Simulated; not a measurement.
# Alloy of ZnO and MgO (6 of 8 Zn sites exchanged), 16 atoms with displaced atoms, part 2 of 2

PAW. Earlier steps stand in the parts before.

**5. Variant: occupations fixed**

Contents of in.yaml:

```yaml
crystal:
  lattice:
    - [6.576513, 0.000000, 0.000000]
    - [0.000000, 5.695427, 0.000000]
    - [0.000000, 0.000000, 5.060865]
  atoms:
    - { symbol: Mg, position: [0.252936, 0.169263, 0.486979] }
    - { symbol: Mg, position: [0.000562, 0.671780, 0.492449] }
    - { symbol: Mg, position: [0.498258, 0.670729, 0.496099] }
    - { symbol: Mg, position: [0.999440, 0.333013, 0.997352] }
    - { symbol: Mg, position: [0.502872, 0.327668, 0.988640] }
    - { symbol: Mg, position: [0.253371, 0.832756, 0.992822] }
    - { symbol: Zn, position: [0.749886, 0.165702, 0.492296] }
    - { symbol: Zn, position: [0.751888, 0.827970, 0.987938] }
    - { symbol: O, position: [0.003176, 0.327449, 0.387947] }
    - { symbol: O, position: [0.495705, 0.331842, 0.383536] }
    - { symbol: O, position: [0.249896, 0.828669, 0.381533] }
    - { symbol: O, position: [0.746605, 0.830724, 0.378778] }
    - { symbol: O, position: [0.246713, 0.167025, 0.881336] }
    - { symbol: O, position: [0.999960, 0.671547, 0.890239] }
    - { symbol: O, position: [0.746712, 0.168201, 0.884794] }
    - { symbol: O, position: [0.498689, 0.668774, 0.879615] }
kpoints:
  mp_grid: { grid: [2, 2, 2], shift: [0.5, 0.5, 0.5] }
hamiltonian:
  xc: pbesol
scf:
  occupations: { method: fixed }
  max_iter: 70
output:
  forces: true
  eigenvalues: true
  stress: true
  write_density: true
  write_potential: true
  elf: true
  volumetric_format: npy
```

Started as:

```sh
$ dft run in.yaml --threads 8 --pin off --max-ram 13300MiB --runs-dir r --events-out ev --progress --plain
```

What it wrote (excerpt; [...] marks lines left out):

```text
Pseudopotentials: kind: paw
Functional definition: PBEsol
[...]
Crystal: 16 atoms, lattice volume = 189.560 Å³
Basis set: ecut = 420 eV, 3715 PW (Γ), exchange–correlation on 90×80×72 points (8 copies of the dense FFT grid, shifted against one another)
Bands: 82, of which v1, the nominal top of the filled ones, is band 66 counted from 1 (65 counted from 0)
Symmetry: 1 space group operations
Space group: P1 (ITA 1), of the structure as read, at distance tolerance 5.7e-5 Å
k-points: 4 of 8 (time reversal used)
[...]
SCF iter   1: F=—  HF=-22538.153020 eV  |F-HF|=—  |Δ(HF+E_count)|=         —  Δρ=1.45e-2  dr2=3.38e-1  ethr=1.77e-3  ⟨swp⟩=5.0  Hψ=1199  notcnv=0  defer=56
[...]
SCF iter   8: F=-22538.059691 eV  HF=-22538.059691 eV  |F-HF|=3.65e-8  |Δ(HF+E_count)|=   4.59e-8  Δρ=5.89e-6  dr2=5.59e-8  ethr=7.58e-11  ⟨swp⟩=14.0  Hψ=2744  notcnv=0
[...]
SCF converged after 8 iterations
Free energy (F): -22538.059691 eV
[...]
E sigma→0 (E₀):  -22538.059691 eV
Fermi energy:    5.395065 eV
[...]
--- Forces (eV/Å), atoms counted from 1 ---
  atom   1  Mg    -0.24590763    -0.62106554     0.33703595
  atom   2  Mg    -0.28784287    -0.27012565     0.01638667
  atom   3  Mg     0.19550685    -0.27110730    -0.42386320
  atom   4  Mg    -0.15664086    -0.09819268    -0.27867274
  atom   5  Mg    -0.41833718     0.34302806     0.10531345
  atom   6  Mg    -0.19657815     0.30534059    -0.03716286
  atom   7  Zn    -0.06336628    -0.06013458    -0.08311772
  atom   8  Zn    -0.28492533     0.39706900     0.07261565
[...]
--- Stress (GPa, compression-positive) ---
        1.380467      -0.425461      -0.515598
       -0.425461      -2.139938      -0.071299
       -0.515598      -0.071299       1.254006
  P = ⅓ Tr σ = 0.1648 GPa (1.648 kbar)
--- Band table (eV) ---
[...]
```

Wall time 3.4 s (8 threads of Arm Neoverse-N1, shared host); peak memory 0.58 GiB.

Against the first run: energy 0.0 meV/atom; forces by 0.000 eV/Å rms; pressure 0.00 GPa; frontier spacing 4.45 eV (base 4.45).

**6. Changed settings: at most 9 cycles**

Edit in.yaml of step 5 so:

```diff
@@ -27,4 +27,4 @@
 scf:
-  occupations: { method: fixed }
-  max_iter: 70
+  occupations: { method: fermi_dirac, width: 0.01 }
+  max_iter: 9
 output:
@@ -33,5 +33 @@
   stress: true
-  write_density: true
-  write_potential: true
-  elf: true
-  volumetric_format: npy
```

Started as:

```sh
$ dft run in.yaml --threads 8 --pin off --max-ram 13300MiB --runs-dir r --events-out ev --progress --plain
```

What it wrote (excerpt; [...] marks lines left out):

```text
[... 2 set-up lines as earlier in the session ...]
[...]
Crystal: 16 atoms, lattice volume = 189.560 Å³
Basis set: ecut = 420 eV, 3715 PW (Γ), exchange–correlation on 90×80×72 points (8 copies of the dense FFT grid, shifted against one another)
Bands: 82, of which v1, the nominal top of the filled ones, is band 66 counted from 1 (65 counted from 0)
[... 2 set-up lines as earlier in the session ...]
k-points: 4 of 8 (time reversal used)
[...]
SCF iter   1: F=—  HF=-22538.153012 eV  |F-HF|=—  |Δ(HF+E_count)|=         —  Δρ=1.45e-2  dr2=3.38e-1  ethr=1.77e-3  ⟨swp⟩=6.0  Hψ=1398  notcnv=0  defer=4
[...]
SCF iter   8: F=-22538.059691 eV  HF=-22538.059691 eV  |F-HF|=4.60e-8  |Δ(HF+E_count)|=   2.62e-8  Δρ=5.51e-6  dr2=4.97e-8  ethr=7.58e-11  ⟨swp⟩=3.0  Hψ=1233  notcnv=0
[...]
SCF converged after 8 iterations
Free energy (F): -22538.059691 eV
[...]
E sigma→0 (E₀):  -22538.059691 eV
Fermi energy:    7.618557 eV
[...]
--- Forces (eV/Å), atoms counted from 1 ---
  atom   1  Mg    -0.24590709    -0.62106149     0.33704292
  atom   2  Mg    -0.28785429    -0.27012499     0.01637663
  atom   3  Mg     0.19551579    -0.27110694    -0.42387277
  atom   4  Mg    -0.15663998    -0.09820166    -0.27867896
  atom   5  Mg    -0.41833996     0.34301905     0.10531181
  atom   6  Mg    -0.19657979     0.30535233    -0.03716852
  atom   7  Zn    -0.06336641    -0.06013630    -0.08311863
  atom   8  Zn    -0.28492603     0.39707010     0.07261594
[...]
--- Stress (GPa, compression-positive) ---
        1.380456      -0.425462      -0.515597
       -0.425462      -2.139942      -0.071300
       -0.515597      -0.071300       1.253998
  P = ⅓ Tr σ = 0.1648 GPa (1.648 kbar)
--- Band table (eV) ---
[...]
```

Wall time 2.6 s (8 threads of Arm Neoverse-N1, shared host); peak memory 0.57 GiB.

Energy and forces are those of the base run within numerical noise: this change altered nothing in this cell.

**7. Variant: smearing width 0.1 eV, functional PBE**

Edit in.yaml of step 6 so:

```diff
@@ -25,6 +25,6 @@
 hamiltonian:
-  xc: pbesol
+  xc: pbe
 scf:
-  occupations: { method: fermi_dirac, width: 0.01 }
-  max_iter: 9
+  occupations: { method: fermi_dirac, width: 0.1 }
+  max_iter: 60
 output:
```

Started as:

```sh
$ dft run in.yaml --threads 8 --pin off --max-ram 13300MiB --runs-dir r --events-out ev --progress --plain
```

What it wrote:

```text
[... 1 set-up line as earlier in the session ...]
Functional definition: PBE
[... 2 set-up lines as earlier in the session ...]
  exchange = pbe_x(kappa = kappa, mu = beta*pi^2/3)
[... 1 set-up line as earlier in the session ...]
Crystal: 16 atoms, lattice volume = 189.560 Å³
Basis set: ecut = 420 eV, 3715 PW (Γ), exchange–correlation on 90×80×72 points (8 copies of the dense FFT grid, shifted against one another)
Bands: 82, of which v1, the nominal top of the filled ones, is band 66 counted from 1 (65 counted from 0)
[... 2 set-up lines as earlier in the session ...]
k-points: 4 of 8 (time reversal used)
[... 9 set-up lines as earlier in the session ...]
Functional: x = pbe(κ = 0.804, μ = 0.2195149727645171), c = pbe(β = 0.06672455060314922)
SCF iter   1: F=—  HF=-22737.612543 eV  |F-HF|=—  |Δ(HF+E_count)|=         —  Δρ=1.24e-3  dr2=2.33e-3  ethr=1.77e-3  ⟨swp⟩=5.2  Hψ=1283  notcnv=0  defer=19
preconditioner: auto → Resta (q_TF=auto, 2.569 Å⁻¹)  ε∞=4.3  [insulator: Δε(μ)=4.550 eV  Ē_g=13.654 eV  σ=0.100 eV  W_gap=1.00  n_scr=56 (ndim 8)  ℏωp=24.7 eV  f_vac=0.037  D(μ)=0.00/eV (n_scr^D=0)  ε∞_Penn≈4.3]
SCF iter   2: F=—  HF=-22737.611084 eV  |F-HF|=—  |Δ(HF+E_count)|=   1.46e-3  Δρ=5.59e-4  dr2=3.31e-4  ethr=1.76e-6  ⟨swp⟩=2.0  Hψ=584  notcnv=0  defer=26
SCF iter   3: F=—  HF=-22737.611051 eV  |F-HF|=—  |Δ(HF+E_count)|=   3.30e-5  Δρ=2.82e-4  dr2=1.26e-4  ethr=2.51e-7  ⟨swp⟩=2.2  Hψ=464  notcnv=0  defer=6
automatic band count: iteration 3 solves 76 bands in place of 82: the levels show a gap, and the empty bands left out lie too high to hold charge; the band table lists the bands solved (type scf.n_extra_bands for more)
SCF iter   4: F=—  HF=-22737.611116 eV  |F-HF|=—  |Δ(HF+E_count)|=   6.53e-5  Δρ=1.20e-4  dr2=1.73e-5  ethr=9.53e-8  ⟨swp⟩=2.0  Hψ=464  notcnv=0  defer=6
SCF iter   5: F=—  HF=-22737.611479 eV  |F-HF|=—  |Δ(HF+E_count)|=   3.63e-4  Δρ=4.35e-5  dr2=2.56e-6  ethr=1.31e-8  ⟨swp⟩=2.0  Hψ=560  notcnv=0  defer=6
SCF iter   6: F=—  HF=-22737.611480 eV  |F-HF|=—  |Δ(HF+E_count)|=   2.78e-7  Δρ=2.35e-5  dr2=8.84e-7  ethr=1.94e-9  ⟨swp⟩=2.0  Hψ=560  notcnv=0  defer=6
SCF iter   7: F=-22737.611480 eV  HF=-22737.611480 eV  |F-HF|=1.09e-8  |Δ(HF+E_count)|=   5.83e-8  Δρ=6.67e-6  dr2=6.67e-8  ethr=7.58e-11  ⟨swp⟩=7.8  Hψ=1368  notcnv=0
SCF 1 converged in 7 iterations: F = -22737.611480 eV  dr2 = 6.67e-8
SCF converged after 7 iterations
Free energy (F): -22737.611480 eV
Harris-Foulkes:  -22737.611480 eV  (|F-HF|=1.09e-8)
Internal energy: -22737.611480 eV  (E = F + TS)
E sigma→0 (E₀):  -22737.611480 eV
Fermi energy:    7.819179 eV
--- Per-component energies (eV) ---
  E_band       = -1945.659444
  E_kinetic    = 2138.391353
  E_local      = -15261.029263  (includes V_loc(G=0)·N_el)
  E_nonlocal   = 2193.236102
  E_hartree    = 5664.514361
  E_xc         = -1047.870149
  E_vxc        = -1093.943440  (∫ρ·V_xc dr)
  E_paw        = -6679.318981  (= ΣΔE_a)
  E_vpaw       = -1251.378040  (= ΣTr[D̂ρ^β])
  E_aug_tail   = 0.018949  (compensation charges beyond the density's cutoff)
  E_ewald      = -9745.553851
  E_smearing   = -0.000000  (= −TS)
  E_closure    = 0.000000  (closes the sum)
  Σ components = -22737.611480   (vs F -22737.611480, Δ=0.00e0)
--- Forces (eV/Å), atoms counted from 1 ---
  atom   1  Mg    -0.24971375    -0.62544671     0.33775873
  atom   2  Mg    -0.28314437    -0.28515331     0.01777752
  atom   3  Mg     0.18857063    -0.28557156    -0.43212893
  atom   4  Mg    -0.14917930    -0.08975712    -0.28341100
  atom   5  Mg    -0.43710600     0.35839221     0.10731472
  atom   6  Mg    -0.19962586     0.30307496    -0.04298978
  atom   7  Zn    -0.06793362    -0.05124948    -0.10601732
  atom   8  Zn    -0.30000056     0.40508970     0.05109529
  atom   9  O     -0.15822063     0.65305258    -0.09033840
  atom  10  O      0.36624295     0.43782831    -0.15635394
  atom  11  O      0.01214629     0.33429256     0.17411715
  atom  12  O      0.18865000    -0.03443820     0.37449235
  atom  13  O      0.23892017     0.02051200     0.14177831
  atom  14  O      0.45745343    -0.57246722    -0.38665565
  atom  15  O      0.45850225    -0.09082769     0.04671156
  atom  16  O     -0.06558428    -0.47733868     0.24655477
  max |Σ_I F_I| component: 2.95e-4 eV/Å
--- Stress (GPa, compression-positive) ---
        5.255043      -0.445478      -0.534131
       -0.445478       1.572396      -0.061301
       -0.534131      -0.061300       5.116079
  P = ⅓ Tr σ = 3.9812 GPa (39.812 kbar)
--- Band table (eV) ---
  k-point 0: bands = ["-66.6929", "-66.6047", "-66.5587", "-66.4882", "-66.4641", "-66.4343", "-33.4695", "-33.4544", "-33.4460", "-33.3756", "-33.3677", "-33.3629", "-33.3357", "-33.3222", "-33.3120", "-33.2678", "-33.2515", "-33.2457", "-33.2317", "-33.2282", "-33.2223", "-33.2102", "-33.1983", "-33.1855", "-10.9167", "-10.5849", "-10.5316", "-10.4456", "-10.3692", "-10.2862", "-10.1942", "-10.0559", "1.0589", "1.1040", "1.1851", "1.2463", "1.2803", "1.4104", "1.4257", "1.5142", "1.5795", "1.6249", "2.0376", "2.3357", "2.6182", "2.7254", "2.8169", "3.0187", "3.1729", "3.5210", "3.7101", "3.9609", "4.0200", "4.1259", "4.1956", "4.2334", "4.3856", "4.5115", "4.7130", "4.7690", "4.8581", "4.9434", "5.1357", "5.1989", "5.3074", "5.5396", "10.0937", "11.8326", "12.2189", "12.9114", "13.2645", "13.4095", "13.5393", "13.6471", "14.7407", "15.0363"]
  k-point 1: bands = ["-66.6929", "-66.6047", "-66.5587", "-66.4882", "-66.4641", "-66.4343", "-33.4695", "-33.4544", "-33.4460", "-33.3756", "-33.3677", "-33.3628", "-33.3357", "-33.3222", "-33.3120", "-33.2679", "-33.2512", "-33.2458", "-33.2321", "-33.2279", "-33.2223", "-33.2102", "-33.1983", "-33.1855", "-10.9165", "-10.5852", "-10.5302", "-10.4508", "-10.3643", "-10.2842", "-10.1981", "-10.0549", "1.0630", "1.1070", "1.1897", "1.2499", "1.2750", "1.3969", "1.4344", "1.4997", "1.5772", "1.6275", "2.0442", "2.3406", "2.6067", "2.7360", "2.8257", "3.0058", "3.1898", "3.5204", "3.6988", "3.9583", "4.0024", "4.1527", "4.1965", "4.2167", "4.3907", "4.5114", "4.7019", "4.7660", "4.8557", "4.9466", "5.1328", "5.2208", "5.3113", "5.5324", "10.0846", "11.8390", "12.2502", "12.9351", "13.2723", "13.4062", "13.5290", "13.6298", "14.6952", "14.9706"]
  k-point 2: bands = ["-66.6929", "-66.6047", "-66.5587", "-66.4882", "-66.4641", "-66.4343", "-33.4695", "-33.4544", "-33.4460", "-33.3756", "-33.3677", "-33.3629", "-33.3357", "-33.3222", "-33.3120", "-33.2679", "-33.2512", "-33.2458", "-33.2321", "-33.2279", "-33.2223", "-33.2102", "-33.1983", "-33.1854", "-10.9165", "-10.5906", "-10.5216", "-10.4510", "-10.3675", "-10.2857", "-10.1965", "-10.0548", "1.0619", "1.1023", "1.1860", "1.2487", "1.2896", "1.3955", "1.4309", "1.4985", "1.5788", "1.6347", "2.0390", "2.3331", "2.6252", "2.7277", "2.8222", "3.0133", "3.1700", "3.5246", "3.6938", "3.9599", "4.0191", "4.1448", "4.1925", "4.2282", "4.3992", "4.5022", "4.6986", "4.7709", "4.8527", "4.9582", "5.1194", "5.2030", "5.3230", "5.5374", "10.0853", "11.8305", "12.2513", "12.9388", "13.2813", "13.4038", "13.5204", "13.6279", "14.7353", "14.9647"]
  k-point 3: bands = ["-66.6929", "-66.6047", "-66.5587", "-66.4882", "-66.4641", "-66.4343", "-33.4695", "-33.4544", "-33.4460", "-33.3756", "-33.3677", "-33.3629", "-33.3357", "-33.3222", "-33.3120", "-33.2678", "-33.2515", "-33.2457", "-33.2317", "-33.2282", "-33.2223", "-33.2102", "-33.1983", "-33.1855", "-10.9155", "-10.5929", "-10.5240", "-10.4486", "-10.3685", "-10.2828", "-10.1955", "-10.0565", "1.0610", "1.1069", "1.1871", "1.2426", "1.2753", "1.4161", "1.4265", "1.5029", "1.5757", "1.6279", "2.0421", "2.3469", "2.6022", "2.7427", "2.8197", "3.0043", "3.1889", "3.5244", "3.6950", "3.9578", "4.0059", "4.1345", "4.1982", "4.2256", "4.3899", "4.5224", "4.6983", "4.7595", "4.8617", "4.9394", "5.1446", "5.2167", "5.3088", "5.5335", "10.0846", "11.8377", "12.2371", "12.9091", "13.2765", "13.4130", "13.5380", "13.6354", "14.6928", "15.0236"]
```

Wall time 2.2 s (8 threads of Arm Neoverse-N1, shared host); peak memory 0.57 GiB.

Against the first run: forces by 0.063 eV/Å rms; pressure +3.82 GPa; frontier spacing 4.55 eV (base 4.45). Total energies of different functionals, charges or dispersion terms don't compare.

**8. Results**

The summary covers parts 1 to 2.

| settings | status | cycles | time | energy from base (meV/atom) | forces from base (eV/Å rms) | filled to empty level on the mesh (eV) |
| --- | --- | --- | --- | --- | --- | --- |
| base | converged | 8 | 3.7 s (8 CPU threads) | 0 | 0 | 4.45 |
| accuracy high | converged | 12 | 4.9 s (8 CPU threads) | 0.0 | 0.000 | 4.45 |
| functional PBE0, cutoff 180 eV | converged, settings too loose | 21 | 13 s (8 CPU threads) | - | 0.231 | 6.93 |
| occupations fixed | converged | 8 | 3.4 s (8 CPU threads) | 0.0 | 0.000 | 4.45 |
| at most 9 cycles | converged | 8 | 2.6 s (8 CPU threads) | 0.0 | 0.000 | 4.45 |
| smearing width 0.1 eV, functional PBE | converged | 7 | 2.2 s (8 CPU threads) | - | 0.063 | 4.55 |

**Reading.** Among these variants the forces move most with functional PBE0, cutoff 180 eV (0.231 eV/Å rms). The base mesh is coarse for so small a cell, so pressure, spacing and their changes aren't converged values of the solid.
